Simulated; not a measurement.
Computed with DFT PBE, scalar-relativistic, plane waves, PAW. Several structures of Be3B were relaxed, and the powder pattern of one of them was computed from 10° to 70° in 2θ (λ = 1.5406 Å; lines under 1 % are left out).

Cu Kα1 powder pattern (kinematic, no thermal factors).
2θ (°) (relative intensity): 29.08 (3), 41.60 (1), 51.56 (100), 60.29 (46)

**Question.** Which structure gives it?
1.

Space group P-6m2 (No. 187). a = 2.289 Å, b = 2.289 Å, c = 6.681 Å, α = 90.00°, β = 90.00°, γ = 120.00°
```
atom  site  symmetry       x       y       z
  Be    1f      -6m2  0.6667  0.3333  0.5000
  Be    2h       3m. 0.3333  0.6667  0.2243
   B    1e      -6m2  0.6667  0.3333  0.0000
```

2.

Space group P4_2/mmc (No. 131). a = 3.551 Å, b = 3.551 Å, c = 7.129 Å, α = 90.00°, β = 90.00°, γ = 90.00°
```tsv
atom	site	symmetry	x	y	z
Be	4i	2mm.	0.0000	0.5000	0.7855
Be	2b	mmm.	0.5000	0.5000	0.0000
B	2f	-4m2	0.5000	0.5000	0.2500
```

3.

Space group Pm-3m (No. 221). a = 3.068 Å, b = 3.068 Å, c = 3.068 Å, α = 90.00°, β = 90.00°, γ = 90.00°
```csv
atom,site,symmetry,x,y,z
Be,3c,4/mm.m,0.0000,0.5000,0.5000
B,1a,m-3m,0.0000,0.0000,0.0000
```

**Answer.** 3. Its strongest line, at 2θ = 51.56°, has d = λ/(2 sin θ) = 1.771 Å and is the (1 1 1) reflection of the conventional Pm-3m cell with a = 3.068 Å. The others have their strongest lines at 53.7° (1); 25.1° (2).

The cells needn't be stable.
